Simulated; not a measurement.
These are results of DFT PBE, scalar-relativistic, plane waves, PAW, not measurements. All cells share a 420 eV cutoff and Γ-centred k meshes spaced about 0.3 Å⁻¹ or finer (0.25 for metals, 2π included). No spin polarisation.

All energies are static (0 K, no zero-point motion).

Two forms of Ba2Tl3C were relaxed alike.

1. Space group Pmm2 (No. 25), orthorhombic, a = 4.831 Å, b = 5.040 Å, c = 8.053 Å. Ba on its first site has 2 C at 3.16 Å, 4 Tl at 3.67 Å, 4 Tl at 3.96 Å and 2 Ba at 4.30 Å; Ba on its second site has 8 Tl at 3.49–3.64 Å, 4 C at 3.86 Å and 2 Ba at 4.30 Å; Tl on its first site is surrounded by 3 Tl at 3.01–3.10 Å and 2 Ba at 3.64 Å; Tl on its second site is surrounded by 2 C at 2.53 Å, 1 Tl at 3.01 Å and 6 Ba at 3.49–3.67 Å; C is surrounded by 1 Tl at 2.34 Å, 2 Tl at 2.53 Å, 2 Ba at 3.16 Å and 4 Ba at 3.86 Å; 1 more site not described.

2. Space group C2/m (No. 12), monoclinic, a = 6.458 Å, b = 6.595 Å, c = 9.646 Å, β = 105.2°. Ba has 1 C at 2.83 Å, 9 Tl at 3.59–3.91 Å, 1 Ba at 4.18 Å and 4 Ba at 4.61 Å; Tl on a site of symmetry 2/m has 2 Tl at 3.68 Å and 8 Ba at 3.78–3.91 Å; around Tl on a site of symmetry m lie 1 C at 2.27 Å, 1 Tl at 3.07 Å, 5 Ba at 3.59–3.66 Å, 2 C at 3.64 Å and 1 Tl at 3.68 Å; around C lie 2 Tl at 2.27 Å and 2 Ba at 2.83 Å.

Problem. Which form is favoured at zero pressure, and by what margin per atom?

Solution. Cell 2 is lower, by 19 meV/atom. Cell 1 has space group Pmm2 (No. 25), 32.7 Å³/atom and no gap on its mesh; cell 2 has space group C2/m (No. 12), 33.0 Å³/atom and no gap. Counting Ba or Tl atoms around C (for each partner element, those within 1.25 times its shortest distance or 1.15 times the sum of covalent radii, where it is the nearest in units of that sum or under 1.3; a plus sign parts groups by distance over the sum of covalent radii), cell 1 has C 5+4 and cell 2 has C 4. Even the lower one lies +0.29 eV/atom against the reference forms of the elements (uncorrected), so neither is stable at this level. Both come from trial cells of a structure search, whose lowest cell (Immm, 32.2 Å³/atom) lies 116 meV/atom below the lower of the two.

For metals, differences of a few meV/atom aren't resolved. These runs have no spin–orbit coupling, which can matter for Tl. Cells relaxed within their symmetry can be saddle points. Some candidate types were left out of the draw beforehand, so a known form may be missing.

Time and hardware: 3 of the runs behind this (PBE cell relaxation; inputs of 6 atoms) took 5 to 11 min of wall time each, on one thread of Arm Neoverse V1. Launch command: `dft run input.yaml --threads 1 --pin off --max-ram 2560MiB --backend cpu --events-out ev --progress --plain --runs-dir out`. The hosts were shared with other jobs. The program was a development build.
